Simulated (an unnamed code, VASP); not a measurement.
**Two plane-wave programs on GaP**

INCAR

```
SYSTEM = GaP
ALGO = Normal
EDIFF = 1E-7
EDIFFG = -0.005
ENCUT = 600
GGA = PE
IBRION = 2
ISIF = 3
ISMEAR = -1
LASPH = .TRUE.
LCHARG = .FALSE.
LREAL = .FALSE.
LWAVE = .FALSE.
NELM = 100
NSW = 100
PREC = Accurate
SIGMA = 0.05
```

KPOINTS

```
k-points
0
G
  12 12 12
  0 0 0
```

The input POSCAR:

```
GaP
1.0
    0.0000000000      2.3472160896      2.3472160896
    2.3472160896      0.0000000000      2.3472160896
    2.3472160896      2.3472160896      0.0000000000
Ga P
1 1
Direct
    0.0000000000      0.0000000000      0.0000000000
    0.5000000000      0.5000000000      0.5000000000
```

Input for the unnamed code:

```yaml
crystal:
  lattice:
    - [0.0, 2.3472160896, 2.3472160896]
    - [2.3472160896, 0.0, 2.3472160896]
    - [2.3472160896, 2.3472160896, 0.0]
  atoms:
    - { symbol: Ga, position: [0.0, 0.0, 0.0] }
    - { symbol: P, position: [0.5, 0.5, 0.5] }
kpoints:
  mp_grid: { grid: [12, 12, 12] }
scf:
  occupations: { method: fermi_dirac, width: 0.05 }
hamiltonian:
  xc: pbe
  pseudopotentials: { kind: paw }
output:
  forces: true
  stress: true
relax:
  f_tol: 0.005
  max_steps: 80
  cell: {}
```

Alike in both runs: task relaxation of cell and atoms; functional PBE; k mesh 12 × 12 × 12; occupations fermi-dirac, width 0.05 eV; no spin polarisation.

|  | VASP | unnamed code |
| --- | --- | --- |
| version | VASP 6.6.1 | unnamed code |
| potentials or method | VASP PAW PBE potentials, release 64 (Ga_d, P) | PAW with the unnamed code's default frozen-core files, scalar-relativistic |
| plane-wave cutoff (eV) | 600 | 420 |
| valence electrons in the cell | 18 | 18 |

```tsv
	VASP	unnamed code	unnamed code less VASP
relaxed volume (Å³/atom)	17.22	17.18	-0.041
relaxed cell length with the largest relative difference (Å)	3.652	3.649	-0.0029
energy change over the relaxation (meV/atom)	-484	-483	+1.6
```

Caveats: the volume moved by over 15 % (VASP).
